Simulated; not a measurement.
Method: DFT PBE, scalar-relativistic, plane waves, PAW. Cutoff 420 eV, Γ-centred meshes of about 0.25 Å⁻¹ or finer for metals and 0.3 Å⁻¹ for insulators (2π included), Gaussian smearing. No spin polarisation.

Temperature and zero-point effects are left out.

Compare these two cells of Ga₂GeO₅, each relaxed at this level.

A.

```cif
data_structure
_symmetry_space_group_name_H-M 'Pmc2_1'
_symmetry_Int_Tables_number 26
_cell_length_a 3.0608
_cell_length_b 7.8779
_cell_length_c 8.2630
_cell_angle_alpha 90.000
_cell_angle_beta 90.000
_cell_angle_gamma 90.000
_cell_volume 199.24
loop_
_atom_site_label
_atom_site_type_symbol
_atom_site_symmetry_multiplicity
_atom_site_Wyckoff_symbol
_atom_site_fract_x
_atom_site_fract_y
_atom_site_fract_z
_atom_site_occupancy
Ga1 Ga 2 b 0.50000 0.59685 0.66044 1
Ga2 Ga 2 a 0.00000 0.25252 0.49457 1
Ge1 Ge 2 b 0.50000 0.89097 0.34648 1
O1 O 2 b 0.50000 0.71852 0.47127 1
O2 O 2 b 0.50000 0.09573 0.43666 1
O3 O 2 b 0.50000 0.37351 0.58512 1
O4 O 2 a 0.00000 0.63948 0.78008 1
O5 O 2 a 0.00000 0.89236 0.22538 1
```

B.

```cif
data_structure
_symmetry_space_group_name_H-M 'P2/m'
_symmetry_Int_Tables_number 10
_cell_length_a 7.9907
_cell_length_b 3.0683
_cell_length_c 8.1997
_cell_angle_alpha 90.000
_cell_angle_beta 92.450
_cell_angle_gamma 90.000
_cell_volume 200.86
loop_
_atom_site_label
_atom_site_type_symbol
_atom_site_symmetry_multiplicity
_atom_site_Wyckoff_symbol
_atom_site_fract_x
_atom_site_fract_y
_atom_site_fract_z
_atom_site_occupancy
Ga1 Ga 1 g 0.50000 0.00000 0.50000 1
Ga2 Ga 2 n 0.35885 0.50000 0.16114 1
Ga3 Ga 1 a 0.00000 0.00000 0.00000 1
Ge1 Ge 2 n 0.15729 0.50000 0.65352 1
O1 O 1 f 0.00000 0.50000 0.50000 1
O2 O 2 n 0.64141 0.50000 0.42028 1
O3 O 2 m 0.86678 0.00000 0.23191 1
O4 O 1 e 0.50000 0.50000 0.00000 1
O5 O 2 n 0.86660 0.50000 0.91917 1
O6 O 2 m 0.62698 0.00000 0.70584 1
```

**Question.** Which arrangement of the elements on these sites is preferred, and by what margin?

**Answer.** A is lower, by 49 meV/atom. The two share one framework of sites and differ in which element sits where. A has space group Pmc2_1 (No. 26), 12.5 Å³/atom and a gap of 1.96 eV on its mesh; B has space group P2/m (No. 10), 12.6 Å³/atom and a gap of 0.11 eV. Counting O atoms around Ga and Ge (those within 1.25 times the shortest such distance or 1.15 times the sum of covalent radii; a plus sign parts nearer from farther groups; a slash parts the counts of unlike sites), A has Ga 4/5+1, Ge 4 and B has Ga 4/4+2/6, Ge 4. Both come from trial cells of a structure search.

Kohn–Sham gaps at this level usually fall short of measured ones. Small gaps are read on the mesh alone, and bands can cross between its points. With atoms moved at random, A came back. B had no clear such test and can be a saddle point.

Of two of the runs behind this (PBE cell relaxation; inputs of 16 atoms), the shorter took 18 min of wall time and the longer 24 min, on one thread of Intel Xeon at 2.5 GHz (Skylake/Cascade Lake). Launch command: `dft run input.yaml --threads 1 --pin off --max-ram 2560MiB --backend cpu --events-out ev --progress --plain --runs-dir out`. The hosts were shared with other jobs. The program was a development build.
